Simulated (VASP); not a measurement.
Here is a VASP 6.6.1 calculation.

Contents of INCAR:

```
  ALGO = Fast
  DIPOL = 0.5 0.5 0.500
  EDIFF = 1E-6
  ENCUT = 520
  GGA = PE
  IDIPOL = 3
  ISIF = 2
  ISMEAR = 0
  IVDW = 12
  KPAR = 4
  LASPH = T
  LCHARG = T
  LDIPOL = T
  LREAL = F
  LVACPOTAV = T
  LVHAR = T
  LWAVE = F
  NELM = 100
  PREC = Accurate
  SIGMA = 0.03
```

The input KPOINTS:

```
k-points
0
Gamma
  7 7 1
```

The input POSCAR:

```
BaO                                     
1.0
    3.9379907700      0.0000000000      0.0000000000
    0.0000000000      3.9379907700      0.0000000000
    0.0000000000      0.0000000000     27.9229000000
  Ba              O             
     6     6
Direct
     0.0000000000000000    0.0000000000000000    0.2505606220184546
     0.5000000000000000    0.5000000000000000    0.3494391345841476
     0.0000000000000000    0.0000000000000000    0.4501402320729582
     0.5000000000000000    0.5000000000000000    0.5498597679270419
     0.0000000000000000    0.0000000000000000    0.6505608654158526
     0.5000000000000000    0.5000000000000000    0.7494393779815456
     0.5000000000000000    0.5000000000000000    0.2556486978062103
     0.0000000000000000    0.0000000000000000    0.3460685372488317
     0.5000000000000000    0.5000000000000000    0.4522406741561981
     0.0000000000000000    0.0000000000000000    0.5477593258438022
     0.5000000000000000    0.5000000000000000    0.6539314627511682
     0.0000000000000000    0.0000000000000000    0.7443513021937895
```

Potentials or basis: VASP PAW PBE potentials, release 64 (Ba_sv, O).

Run with:

```console
$ cat potpaw_PBE.64/Ba_sv/POTCAR potpaw_PBE.64/O/POTCAR > POTCAR
$ mpirun -np 4 vasp_std > vasp.out
```

Problem. Predict the dispersion energy per atom.

Solution. -0.187 eV.

Problem. Predict the ionisation potential of the upper face.

Solution. 3.10 eV.

Problem. What does it give for the band gap on the k mesh?

Solution. 2.13 eV, indirect (least direct gap 2.19 eV).

Forces in eV/Å, atoms in the order of the input:
```
Ba   0.000  0.000  0.008
Ba   0.000  0.000  0.010
Ba   0.000  0.000 -0.009
Ba   0.000  0.000  0.009
Ba   0.000  0.000 -0.010
Ba   0.000  0.000 -0.008
O    0.000  0.000  0.007
O    0.000  0.000 -0.005
O    0.000  0.000 -0.001
O    0.000  0.000  0.001
O    0.000  0.000  0.005
O    0.000  0.000 -0.007
```

Caveat: spin-orbit coupling is left out, which moves the levels of the heavy elements. As with any semilocal functional, this PBE gap is likely too small.

Timing: the VASP run behind this took 3.4 min of wall time on 4 MPI ranks of Intel Xeon Platinum 8488C (Sapphire Rapids). The host was shared with other jobs, which can slow a run.
